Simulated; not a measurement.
**Settings compared: NiSb2**

The input file (plane waves):

```yaml
crystal:
  lattice:
    - [3.620852, 0.0, 0.0]
    - [-1.810426, 3.135752, 0.0]
    - [0.0, -2.090498, 5.905299]
  atoms:
    - { symbol: Ni, position: [0.0, 0.0, 0.0] }
    - { symbol: Sb, position: [0.25, 0.5, 0.75] }
    - { symbol: Sb, position: [0.75, 0.5, 0.25] }
  symmetry: { tolerance: 0.0003 }
kpoints:
  mp_grid: { grid: [6, 6, 6], shift: [0, 0, 0] }
magnetization:
  spin_polarized: false
scf:
  occupations: { method: fermi_dirac }
hamiltonian:
  pseudopotentials: { kind: paw }
  xc: pbe
basis:
  ecutwfc: 420
output:
  forces: true
  stress: true
  eigenvalues: true
```

The command:

```bash
dft run input.yaml --threads 1 --pin off --max-ram 2560MiB --backend cpu --events-out ev --progress --plain --runs-dir out
```

Origin of the cell: a known structure type with other elements, at an estimated volume, so it need not be a known compound.

The smearing width isn't typed, so it takes its default of 0.1 eV.

Output of this run (shortened):

```
Warning: crystal.lattice misses the space group found at crystal.symmetry.tolerance 3.0e-4 in a digit that the deck types, which is why this is a warning: making the lattice exact moves one o […]
Pseudopotentials: kind: paw
Pseudopotential: Ni, paw, valence charge 18, recommended cutoff 420 eV (normal), Ni.paw
Pseudopotential: Sb, paw, valence charge 15, recommended cutoff 420 eV (normal), Sb.paw
Functional definition: PBE
  exchange = pbe_x(kappa = kappa, mu = beta*pi^2/3)
  correlation = pbe_c(beta = beta)
Crystal: 3 atoms, lattice volume = 67.049 Å³
Basis set: ecut = 420 eV, 1297 PW (Γ), exchange–correlation on 50×50×90 points (8 copies of the dense FFT grid, shifted against one another)
Bands: 29, of which v1, the nominal top of the filled ones, is band 24 counted from 1 (23 counted from 0)
Symmetry: 12 space group operations
Space group: R-3m (ITA 166), of the structure as read, at distance tolerance 1.2e-3 Å
[… 5 lines left out …]
Initial density: superposition of atomic densities (neutral atoms: chi_scale 0, normalization atom), corrected by the library's trained network
Functional: x = pbe(κ = 0.804, μ = 0.219515), c = pbe(β = 0.066725)
SCF iter   1: F=—  HF=-18808.756057 eV  Δρ=1.57e-3  dr2=9.41e-4
SCF iter   2: F=—  HF=-18808.756183 eV  Δρ=8.71e-4  dr2=2.89e-4
SCF iter   3: F=—  HF=-18808.756297 eV  Δρ=3.37e-4  dr2=5.71e-5
SCF iter   4: F=—  HF=-18808.756296 eV  Δρ=1.02e-4  dr2=7.15e-6
SCF iter   5: F=—  HF=-18808.756297 eV  Δρ=3.28e-5  dr2=8.62e-7
SCF iter   6: F=—  HF=-18808.756297 eV  Δρ=2.03e-5  dr2=2.87e-7
SCF iter   7: F=-18808.756297 eV  HF=-18808.756297 eV  Δρ=4.79e-6  dr2=2.11e-8
SCF 1 converged in 7 iterations: F = -18808.756297 eV  dr2 = 2.11e-8
SCF converged after 7 iterations
Free energy (F): -18808.756297 eV
Harris-Foulkes:  -18808.756297 eV  (|F-HF|=2.36e-9)
Internal energy: -18808.715555 eV  (E = F + TS)
E sigma→0 (E₀):  -18808.735926 eV
Entropy (-TS):   -0.040743 eV (-13.581 meV/atom)
Fermi energy:    11.854224 eV
--- Per-component energies (eV) ---
  E_band       = -672.362942
  E_kinetic    = 699.656543
  E_local      = -8191.045298  (includes V_loc(G=0)·N_el)
  E_nonlocal   = 1363.180651
  E_hartree    = 3639.728320
  E_xc         = -362.164433
  E_vxc        = -302.537006  (∫ρ·V_xc dr)
  E_paw        = -10784.180597  (= ΣΔE_a)
  E_vpaw       = -1521.077460  (= ΣTr[D̂ρ^β])
  E_aug_tail   = 0.000536  (compensation charges beyond the density's cutoff)
  E_ewald      = -5173.891276
  E_smearing   = -0.040743  (= −TS)
  Σ components = -18808.756297   (vs F -18808.756297, Δ=0.00e0)
--- Forces (eV/Å), atoms counted from 1 ---
  atom   1  Ni    -0.000000    -0.000000     0.000000
  atom   2  Sb     0.000000    -0.000000    -0.015603
  atom   3  Sb     0.000000     0.000000     0.015603
  max |Σ_I F_I| component: 9.25e-18 eV/Å
--- Stress (GPa, compression-positive) ---
        1.812716      -0.000000      -0.000000
       -0.000000       1.812716      -0.000000
        0.000000      -0.000000       1.628289
  P = ⅓ Tr σ = 1.7512 GPa (17.512 kbar)
```

The same input was run again with these changes:

1. `hamiltonian.hubbard` default → { sites: [{ species: Ni, l: d, u_eff: 1.0 }], double_counting: amf }; `scf.lower_state_search` default → "off"
2. `magnetization` { spin_polarized: false } → { spin_polarized: true } (starts: ferro); `scf.lower_state_search` default → light; typed moments: Ni1 1, Sb2 3, Sb3 3
3. `kpoints.mp_grid.grid` [6, 6, 6] → [9, 9, 9]
4. `hamiltonian.xc` pbe → revpbe

| run | end | SCF iterations | P (GPa) | max force component (eV/Å) | moment (μB) | ΔE(σ→0) (meV/atom) |
| --- | --- | --- | --- | --- | --- | --- |
| base | converged | 7 | 1.75 | 0.016 | – | 0 |
| 1 | converged | 15 | 1.81 | 0.026 | – | – |
| 2 | converged | 13 | 1.75 | 0.016 | 0.00 | 0.00 |
| 3 | converged | 7 | 1.87 | 0.033 | – | 17.68 |
| 4 | converged | 6 | 3.25 | 0.108 | – | – |

Energies are compared only where functional, datasets, charge and starting cell are the same.

Caveats of the base run: no spin polarisation, so a magnetic state may lie lower; no spin-orbit coupling, though heavy elements are present; the k mesh is coarse if the cell is a metal.

Run 2: a starting moment was lost; no moments, though an odd count or open d shells may carry them.
Run 4: forces of this functional can be a tenth off on datasets made under PBE.

Time of the base run: 3.4 s on 1 thread of Arm Neoverse V1, with other jobs on the host, peak memory 0.35 GiB, from the program's own first density.
